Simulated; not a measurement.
A strain series on SrTe (rocksalt): uniaxial along [111], other directions held

SrTe built on the rocksalt prototype, relaxed with r2SCAN, then strained (uniaxial along [111], other directions held; changes of length per length, axes as in the cell below) with the atoms relaxed again within the symmetry that is left. The symmetry is Fm-3m (No. 225, cubic); a = 6.706 Å in the conventional setting, 37.69 Å³ an atom. Around Sr lie 6 Te at 3.35 Å; around Te lie 6 Sr at 3.35 Å. The values are computed, spin-unpolarised, and not measurements.

```
Sr Te
1.0
     0.00000    3.35276    3.35276
     3.35276    0.00000    3.35276
     3.35276    3.35276    0.00000
Sr Te
1 1
Direct
  0.00000 0.00000 0.00000
  0.50000 0.50000 0.50000
```

Gaps are the least over each mesh (PBE 6×6×6, r2SCAN 6×6×6, HSE06 4×4×4 when unstrained) and the special points, which keep their unstrained names; stress is the change from the unstrained cell, compression positive.

```
strain (%)  gap, PBE (eV)  gap, r2SCAN (eV)  gap, HSE06 (eV)  edges, HSE06  stress along the strain, r2SCAN (GPa)  energy rise, r2SCAN (meV/atom)
     -2.86          1.603             2.000            2.316         Γ → X                                  +1.67                             5.6
      -2.7          1.613             2.010            2.326         Γ → X                                  +1.58                             5.0
       0.0          1.769             2.170            2.492         Γ → X                                   0.00                             0.0
     +3.28          1.788             2.187            2.511         Γ → X                                  -1.80                             6.9
```

Task: Estimate the row for a strain of -5.0 %.

Result:
```
strain (%)  gap, PBE (eV)  gap, r2SCAN (eV)  gap, HSE06 (eV)  edges, HSE06  stress along the strain, r2SCAN (GPa)  energy rise, r2SCAN (meV/atom)
      -5.0          1.471             1.865            2.175         Γ → X                                  +2.98                            17.4
```

Between zero and the nearest strains the slope of the HSE06 gap against strain is +0.061 eV per percent for negative and +0.006 for positive strain.

No spin-orbit coupling is included; it can move band edges with weight on the heavy atoms by tenths of an eV.

The meshes of the hybrids are coarse, so their gaps aren't converged to the digits shown.

Wall-clock times with 2 atoms in the input: PBE single point (5 runs), 0.71 to 1.7 s each; r2SCAN single point (5 runs), 1.5 to 4.5 s each; HSE06 single point (5 runs), 15 to 32 s each. They ran on 2 to 4 threads of Arm Neoverse V1 or Arm Neoverse V2 (where recorded). Launch command of the longest: `dft run input.yaml --threads 2 --pin off --max-ram 2211MiB --backend cpu --events-out ev --progress --plain --runs-dir out`. Each time covers all that its run computed. Some hosts were shared, and the program was a development build.
